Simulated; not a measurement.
## YbAl2: relaxation

The command:

```bash
dft run input.yaml --threads 2 --pin off --max-ram 3584MiB --backend cpu --events-out ev --progress --plain --runs-dir out
```

The input file (plane waves):

```yaml
crystal:
  lattice:
    - [0.0, 3.898501, 3.898501]
    - [3.898501, 0.0, 3.898501]
    - [3.898501, 3.898501, 0.0]
  atoms:
    - { symbol: Al, position: [0.625, 0.625, 0.625] }
    - { symbol: Al, position: [0.125, 0.625, 0.625] }
    - { symbol: Al, position: [0.625, 0.625, 0.125] }
    - { symbol: Al, position: [0.625, 0.125, 0.625] }
    - { symbol: Yb, position: [0.0, 0.0, 0.0] }
    - { symbol: Yb, position: [0.25, 0.25, 0.25] }
kpoints:
  mp_grid: { grid: [5, 5, 5], shift: [0, 0, 0] }
magnetization:
  spin_polarized: false
scf:
  occupations: { method: cold, width: 0.0118 }
  lower_state_search: "off"
hamiltonian:
  pseudopotentials: { kind: paw }
  xc: pbe
basis:
  ecutwfc: 420
  fft_grid_basis: typed
relax:
  max_steps: 40
  cell: { p_target: 0.0 }
  f_tol: 0.03
output:
  forces: true
  stress: true
  eigenvalues: true
  bader: true
  populations: true
  elf: true
  write_potential: true
  volumetric_format: npy
  dos:
    e_range: [-12, 8]
    de: 0.05
    projected: { site_lists: { Al: [Al], Yb: [Yb] } }
checkpoint:
  read: saved_state
```

Origin of the cell: a known structure type with other elements, at an estimated volume, so it need not be a known compound.

The saved state is a converged single point of the same cell.

Steps («new basis» is an SCF on plane waves selected anew at the same cell):

| step | ΔF (meV/atom) | max force component (eV/Å) | P (GPa) | volume (Å³) | SCF iterations | step was |
| --- | --- | --- | --- | --- | --- | --- |
| 1 | 0.0 | 0.000 | 2.23 | 118.50 | 8 | accepted |
| 2 | -3.7 | 0.000 | -0.57 | 123.43 | 8 | accepted |
| 3 | -4.1 | 0.000 | -0.03 | 122.40 | 5 | accepted |
| 4 | -4.4 | 0.000 | -0.01 | 122.40 | 6 | new basis |

Before:

Space group Fd-3m (No. 227); the run's cell has a = 5.513 Å, b = 5.513 Å, c = 5.513 Å, α = 60.00°, β = 60.00°, γ = 60.00°. Shortest distances: Al–Al 2.76 Å, Al–Yb 3.23 Å, Yb–Yb 3.38 Å.

After:

Space group Fd-3m (No. 227); the run's cell has a = 5.573 Å, b = 5.573 Å, c = 5.573 Å, α = 60.00°, β = 60.00°, γ = 60.00°. Shortest distances: Al–Al 2.79 Å, Al–Yb 3.27 Å, Yb–Yb 3.41 Å.

```yaml
crystal:
  lattice:
    - [0.00000, 3.94076, 3.94076]
    - [3.94076, 0.00000, 3.94076]
    - [3.94076, 3.94076, 0.00000]
  atoms:
    - { symbol: Al, position: [0.62500, 0.62500, 0.62500] }
    - { symbol: Al, position: [0.12500, 0.62500, 0.62500] }
    - { symbol: Al, position: [0.62500, 0.62500, 0.12500] }
    - { symbol: Al, position: [0.62500, 0.12500, 0.62500] }
    - { symbol: Yb, position: [0.00000, 0.00000, 0.00000] }
    - { symbol: Yb, position: [0.25000, 0.25000, 0.25000] }
```

```yaml
Free_energy_lowered_by: 4.4 meV/atom
Volume_change: 3.29 %
Final_pressure: -0.01 GPa
Relaxation_steps_listed: 4
```

Caveats: f shells without a U or exact exchange are poorly placed; no spin polarisation, so a magnetic state may lie lower; no spin-orbit coupling, though heavy elements are present; the relaxation held the start's symmetry, so the end may be a saddle point.

Time: 18 s on 2 threads of Arm Neoverse V2, on a shared host, peak memory 0.41 GiB, from a saved density.
